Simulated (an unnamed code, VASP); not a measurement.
## Sn3O in VASP and in the unnamed code

Contents of INCAR:

```
PREC = Accurate ; ENCUT = 600
EDIFF = 1E-7 ; ISMEAR = 0
SIGMA = 0.1 ; LREAL = F
LASPH = T ; NELM = 100
ALGO = Fast ; ISIF = 3
LWAVE = F ; LCHARG = F
GGA = PE ; IBRION = 2
NSW = 100 ; EDIFFG = -0.01
```

The input KPOINTS:

```
regular mesh
0
Gamma
  10 10 10
```

Contents of POSCAR:

```
Sn3O
1.0
    0.0000000000      3.5046254258      3.5046254258
    3.5046254258      0.0000000000      3.5046254258
    3.5046254258      3.5046254258      0.0000000000
Sn O
3 1
Direct
    0.5000000000      0.5000000000      0.5000000000
    0.2500000000      0.2500000000      0.2500000000
    0.7500000000      0.7500000000      0.7500000000
    0.0000000000      0.0000000000      0.0000000000
```

Input for the unnamed code:

```yaml
crystal:
  lattice:
    - [0.0, 3.5046254258, 3.5046254258]
    - [3.5046254258, 0.0, 3.5046254258]
    - [3.5046254258, 3.5046254258, 0.0]
  atoms:
    - { symbol: Sn, position: [0.5, 0.5, 0.5] }
    - { symbol: Sn, position: [0.25, 0.25, 0.25] }
    - { symbol: Sn, position: [0.75, 0.75, 0.75] }
    - { symbol: O, position: [0.0, 0.0, 0.0] }
basis:
  ecutwfc: 420
kpoints:
  mp_grid: { grid: [10, 10, 10] }
hamiltonian:
  xc: pbe
scf:
  occupations: { method: gaussian, width: 0.1 }
output:
  forces: true
  stress: true
  eigenvalues: true
relax:
  adjacent_minimum: "off"
  f_tol: 0.01
  max_steps: 80
  cell: { stress_tol: 0.05 }
```

Alike in both runs: task relaxation of cell and atoms; functional PBE; k mesh 10 × 10 × 10; occupations gaussian, width 0.1 eV; no spin polarisation.

```csv
,VASP,unnamed code
version,VASP 6.6.1,unnamed code
potentials or method,"VASP PAW PBE potentials, release 64 (Sn_d, O)","scalar-relativistic, plane waves, PAW"
plane-wave cutoff (eV),600,420
valence electrons in the cell,48,48
```

|  | VASP | unnamed code | unnamed code less VASP |
| --- | --- | --- | --- |
| gap on the k mesh at the Fermi level, each at its own relaxed structure (eV) | none | none | - |
| relaxed volume (Å³/atom) | 21.38 | 21.41 | +0.028 |
| relaxed cell length with the largest relative difference (Å) | 4.945 | 4.947 | +0.0021 |

A gap of «none» marks a metal or a gap that the smearing closes.

Caveats: the bands computed are all filled at some k points, so no gap is given.
